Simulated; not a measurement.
SiGeHF (chair-type functionalised monolayer), relaxed with r2SCAN. The sheet's in-plane cell has a = 4.000 Å, b = 4.000 Å (γ = 120.0°), and its outermost atoms lie 3.90 Å apart along the normal. Around Si lie 1 H at 1.50 Å and 3 Ge at 2.40 Å; around Ge lie 1 F at 1.74 Å and 3 Si at 2.40 Å; around H lie 1 Si at 1.50 Å; around F lie 1 Ge at 1.74 Å.

```
CELL_PARAMETERS angstrom
4.00012 0.00000 0.00000
-2.00006 3.46420 0.00000
0.00000 0.00000 31.30480
ATOMIC_POSITIONS crystal
Si 0.33333 0.66667 0.33036
Ge 0.66667 0.33333 0.30918
H 0.33333 0.66667 0.37814
F 0.66667 0.33333 0.25369
```
Two periodic directions, a and b.

4 runs of a plane-wave code on this cell differ in the functional (and in the settings that go with it). Levels are in eV from each run's valence top; v1 is the last filled band, c1 the first empty one.

Run A, mean stress -0.7 N/m (compression positive):
```
point     v2     v1    c1    c2
    Γ   0.00   0.00  1.23  3.38
    M  -2.60  -1.26  1.81  3.14
    K  -2.56  -2.46  3.52  4.71
```

Run B, mean stress +1.1 N/m (compression positive):
```
point     v2     v1     c1     c2
    Γ   0.00   0.00   7.54   7.84
    M  -4.58  -1.83   8.22   9.71
    K  -4.33  -3.95  10.50  11.01
```

Run C, mean stress +0.2 N/m (compression positive):
```
point     v2     v1    c1    c2
    Γ   0.00   0.00  2.13  4.30
    M  -3.17  -1.43  2.67  4.20
    K  -3.00  -3.00  4.67  5.77
```

Run D, mean stress +0.9 N/m (compression positive):
```
point     v2     v1    c1    c2
    Γ   0.00   0.00  1.34  3.45
    M  -2.64  -1.26  1.92  3.31
    K  -2.54  -2.51  3.69  4.93
```

**Question.** Match the runs to LDA, PBE, HSE06, Hartree-Fock.

**Answer.** A is LDA, B is Hartree-Fock, C is HSE06, D is PBE. In order of the gap: LDA 1.23, PBE 1.34, HSE06 2.13, Hartree-Fock 7.54 eV.

No spin polarisation. The prototype was imposed, so other structures may be more stable.

Spin-orbit coupling is left out.

The program warns that its thresholds are loose for a hybrid's stress.

The meshes of the hybrids are coarse, so their gaps aren't converged to the digits shown.

For some runs the program warns that the potential is rough where the density is thin, which bears on empty states near the vacuum.

Cost: 6 timed runs behind this (inputs of 4 atoms) took 6.7 s to 5.4 min of wall time each (median 41 s), on 4 threads of Arm Neoverse V1. For example: LDA single point, 6.7 s; PBE band structure, 8.2 s; r2SCAN relaxation, 33 s; PBE relaxation, 48 s; HSE06 single point, 4.1 min. Launch command: `dft run input.yaml --threads 4 --pin off --max-ram 5529MiB --backend cpu --events-out ev --progress --plain --runs-dir out`. This isn't a like-for-like benchmark. The hosts were shared, so the times are rough. The program was a development build.
